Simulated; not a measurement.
Cs3Bi in the BiF3-type structure (r2SCAN geometry), in the program:

```cif
data_structure
_symmetry_space_group_name_H-M 'Fm-3m'
_symmetry_Int_Tables_number 225
_cell_length_a 9.3605
_cell_length_b 9.3605
_cell_length_c 9.3605
_cell_angle_alpha 90.000
_cell_angle_beta 90.000
_cell_angle_gamma 90.000
_cell_volume 820.14
loop_
_atom_site_label
_atom_site_type_symbol
_atom_site_symmetry_multiplicity
_atom_site_Wyckoff_symbol
_atom_site_fract_x
_atom_site_fract_y
_atom_site_fract_z
_atom_site_occupancy
Cs1 Cs 8 c 0.25000 0.75000 0.75000 1
Cs2 Cs 4 b 0.50000 0.00000 0.00000 1
Bi1 Bi 4 a 0.00000 0.00000 0.00000 1
```

G0W0@PBE with 771 empty bands, a screening cutoff of 140 eV and a 2×2×2 mesh (PAW, contour deformation) gives 0.721 eV over the mesh points, from a PBE gap of 0.253 eV; it sums over 792 bands with 749 plane waves in the screening and a wave cutoff of 420 eV. G0W0 values are finite-basis, finite-mesh values. No spin polarisation and no zero-point or thermal motion; the cell was built from a prototype and may be hypothetical.

Q: Estimate the gap with frequency model Godby-Needs pole.

A: 0.753 eV (+0.032 eV), from a Kohn-Sham gap of 0.253 eV.

Q: Estimate the gap with mesh 4×4×4, empty bands 333, screening cutoff 80 eV.

A: 0.871 eV (+0.150 eV), from a Kohn-Sham gap of 0.327 eV.

Q: Estimate the gap with starting point r2SCAN.

A: 0.962 eV (+0.241 eV), from a Kohn-Sham gap of 0.747 eV.

Spin-orbit coupling is left out; in compounds of Pb, Bi, Tl or Hg it can lower a gap by up to about 1 eV, split its edges or invert the bands.

Timing: 4 timed runs behind this (inputs of 4 atoms) needed 2.3 to 3 min of wall time each, on 2 threads of Arm Neoverse V1. Launch command: `dft run input.yaml --threads 2 --pin off --max-ram 3686MiB --backend cpu --events-out ev --progress --plain --runs-dir out`. The hosts were shared, and the program was a development build.
